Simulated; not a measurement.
Molecular dynamics on a 2×2×2 supercell (16 atoms) of PbSe (zincblende), relaxed with r2SCAN. Forces come from PBE: a Nosé-Hoover thermostat at fixed volume, 1000 K, steps of 1.5 fs. Computed, non-magnetic; the trajectory is short and the cell small, so nothing here is a converged average. The structure comes from a prototype and may be hypothetical.

```yaml
crystal:
  lattice:
    - [0.0, 6.8464082621, 6.8464082621]
    - [6.8464082621, 0.0, 6.8464082621]
    - [6.8464082621, 6.8464082621, 0.0]
  atoms:
    - { symbol: Pb, position: [0.0, 0.0, 0.0] }
    - { symbol: Se, position: [0.125, 0.125, 0.125] }
    - { symbol: Pb, position: [0.0, 0.0, 0.5] }
    - { symbol: Se, position: [0.125, 0.125, 0.625] }
    - { symbol: Pb, position: [0.0, 0.5, 0.0] }
    - { symbol: Se, position: [0.125, 0.625, 0.125] }
    - { symbol: Pb, position: [0.0, 0.5, 0.5] }
    - { symbol: Se, position: [0.125, 0.625, 0.625] }
    - { symbol: Pb, position: [0.5, 0.0, 0.0] }
    - { symbol: Se, position: [0.625, 0.125, 0.125] }
    - { symbol: Pb, position: [0.5, 0.0, 0.5] }
    - { symbol: Se, position: [0.625, 0.125, 0.625] }
    - { symbol: Pb, position: [0.5, 0.5, 0.0] }
    - { symbol: Se, position: [0.625, 0.625, 0.125] }
    - { symbol: Pb, position: [0.5, 0.5, 0.5] }
    - { symbol: Se, position: [0.625, 0.625, 0.625] }
kpoints:
  mp_grid: { grid: [2, 2, 2] }
hamiltonian:
  xc: pbe
scf:
  occupations: { method: fermi_dirac, width: 0.086 }
md:
  ensemble: nvt_nose_hoover
  temperature: 1000
  timestep: 1.5
  n_steps: 40
  initial_velocities: maxwell_boltzmann
  seed: 4035
```

Command: `dft run input.yaml --threads 4 --pin off --max-ram 3686MiB --backend cpu --events-out ev --progress --plain --runs-dir out`. It ended after 7.6 min on 4 threads of Intel(R) Xeon(R) Processor @ 2.50GHz (Skylake/Cascade Lake), on a shared host; peak host memory 2.6 GiB.

```tsv
step	t (fs)	T (K)	free energy F from step 0 (meV/atom)	kinetic energy (meV/atom)	largest force (eV/Å)
0	0	1000	0.0	121.2	0.00
1	1.5	999	0.1	121.1	0.04
2	3	997	0.3	120.9	0.09
3	4.5	994	0.7	120.5	0.13
4	6	989	1.3	119.9	0.18
5	7.5	983	2.0	119.2	0.23
6	9	976	2.9	118.3	0.28
7	10.5	967	3.9	117.2	0.33
8	12	958	5.1	116.1	0.38
9	13.5	947	6.5	114.7	0.44
10	15	934	8.0	113.2	0.49
11	16.5	921	9.6	111.6	0.55
12	18	907	11.4	109.9	0.61
13	19.5	891	13.3	108.0	0.67
14	21	875	15.3	106.0	0.73
15	22.5	858	17.4	103.9	0.79
16	24	839	19.6	101.7	0.85
17	25.5	821	22.0	99.4	0.92
18	27	801	24.4	97.1	0.98
19	28.5	781	26.9	94.6	1.04
20	30	760	29.4	92.2	1.11
21	31.5	740	32.0	89.6	1.17
22	33	718	34.7	87.0	1.23
23	34.5	697	37.4	84.5	1.30
24	36	675	40.1	81.9	1.36
25	37.5	654	42.8	79.3	1.41
26	39	633	45.5	76.7	1.47
27	40.5	612	48.2	74.1	1.53
28	42	591	50.8	71.6	1.58
29	43.5	571	53.4	69.2	1.63
30	45	551	55.9	66.8	1.67
31	46.5	532	58.4	64.5	1.72
32	48	514	60.8	62.3	1.75
33	49.5	497	63.1	60.2	1.79
34	51	481	65.2	58.2	1.82
35	52.5	465	67.3	56.4	1.84
```

The temperature goes from 1000 K to 465 K in 52.5 fs. The thermostat hasn't had time to restore it. The atoms start on their lattice sites with kinetic energy alone, so much of it first passes into potential energy. By the last step the atoms have moved 0.21 Å in the root mean square, the drift of the whole cell taken out, 0.39 Å at most. The job's limit cut the run after 35 of 40 steps.

Positions (Å) and forces (eV/Å) at step 35:
```
Pb  -0.034   0.166   0.090     0.404  -0.856   0.181
Se   2.006   1.469   1.826    -1.112   1.054  -1.021
Pb   3.231   3.560  -0.092     0.553  -0.750   0.619
Se   4.981   5.052   1.676     0.225   0.169   0.071
Pb   3.443   0.089   3.472     0.754  -1.381   0.011
Se   5.133   1.518   5.123     0.387   1.034   0.303
Pb   6.819   3.340   3.422    -0.242   0.363   0.059
Se   8.653   5.270   5.087    -0.494  -0.060  -0.663
Pb  -0.033   3.358   3.300     0.501  -0.456   0.714
Se   1.713   5.129   5.071    -0.205   0.189   0.118
Pb   3.366   6.865   3.427     0.389   0.107   0.364
Se   5.241   8.790   5.439     0.047  -0.233  -0.415
Pb   3.489   3.417   6.785    -0.271  -0.073   0.161
Se   5.132   4.937   8.657    -0.293   0.443  -0.605
Pb   7.018   6.749   6.815    -0.950   0.339   0.350
Se   8.444   8.502   8.640     0.308   0.111  -0.247
```
